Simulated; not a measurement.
Cd2Se3: from a guess to a relaxed structure

All numbers below come from DFT PBE, scalar-relativistic, plane waves, PAW. Cutoff 420 eV, Gaussian smearing, Γ-centred meshes. Cell and atoms relax first on a coarse mesh, the cell is then made exact in the group found at 0.06 to 0.08 Å, and last on a converged mesh; the steps can't lower the symmetry of their start. No spin polarisation.

The guess for Cd2Se3 was made by a generator: species swapped into a database cell of Co3Ge2 (P-6m2, No. 187), with Se on the Co sites and Cd on the Ge sites. Lengths were set from tabulated atomic sizes, so they are only a guess.

```xyz
5
Lattice="4.8315 0.0000 0.0000 -2.4158 4.1842 0.0000 0.0000 0.0000 5.9928" Properties=species:S:1:pos:R:3 pbc="T T T"
Cd    0.0000    0.0000    0.0000
Cd    0.0000    2.7895    2.9964
Se    2.4158    1.3947    1.4519
Se    2.4158    1.3947    4.5409
Se    0.0000    0.0000    2.9964
```

The zero of energy is the elements' standard structures at the same level; no fitted shifts are applied.

Task: Describe the relaxed structure.

Result: The symmetry stays P-6m2 (No. 187). The volume per atom grows by 27.3 %, from 24.2 to 30.8 Å³. The shortest distance goes from 2.79 Å (Cd–Se) to 2.54 Å (Cd–Se). The ratio c/a of the conventional cell changes by a factor of 1.68. Conventional cell: a = 4.407 Å, c = 9.169 Å. Around Cd on its first site lie 6 Se at 2.85 Å; Cd on its second site is surrounded by 3 Se at 2.54 Å; Se on a site of symmetry 3m is surrounded by 1 Se at 2.57 Å and 3 Cd at 2.85 Å; Se on a site of symmetry -6m2 has 3 Cd at 2.54 Å.

```cif
data_structure
_symmetry_space_group_name_H-M 'P-6m2'
_symmetry_Int_Tables_number 187
_cell_length_a 4.4065
_cell_length_b 4.4065
_cell_length_c 9.1693
_cell_angle_alpha 90.000
_cell_angle_beta 90.000
_cell_angle_gamma 120.000
_cell_volume 154.19
loop_
_atom_site_label
_atom_site_type_symbol
_atom_site_symmetry_multiplicity
_atom_site_Wyckoff_symbol
_atom_site_fract_x
_atom_site_fract_y
_atom_site_fract_z
_atom_site_occupancy
Cd1 Cd 1 a 0.00000 0.00000 0.00000 1
Cd2 Cd 1 d 0.33333 0.66667 0.50000 1
Se1 Se 2 i 0.66667 0.33333 0.14038 1
Se2 Se 1 b 0.00000 0.00000 0.50000 1
```

Task: How does it come out in energy, and is it a metal?

Result: The energy over the elements is −0.17 eV/atom and the gap on the 12×12×4 mesh of the 5-atom cell is 0 eV (the bands meet within 0.015 eV).

The last run used Gaussian smearing of 0.10 eV. No dispersion correction is applied, so the spacing and binding between layers, chains or molecules are poorly described. The zero gap may come from the functional, which often closes small gaps, or the cell may be a true semimetal. The reference form of Se is held partly by dispersion forces, which this level lacks. Symmetry constrained the relaxation, so the result can be a saddle point. Another cell of the same search, in R-3m, lies 176 meV/atom lower, so this cell isn't the stable form at this level.

Time and hardware: 3 of the runs behind this (PBE cell relaxation; inputs of 5 atoms) needed 92 s to 5.4 min of wall time each, on one thread of Arm Neoverse V2. Launch command: `dft run input.yaml --threads 1 --pin off --max-ram 2560MiB --backend cpu --events-out ev --progress --plain --runs-dir out`. The hosts were shared with other jobs. The program was a development build.
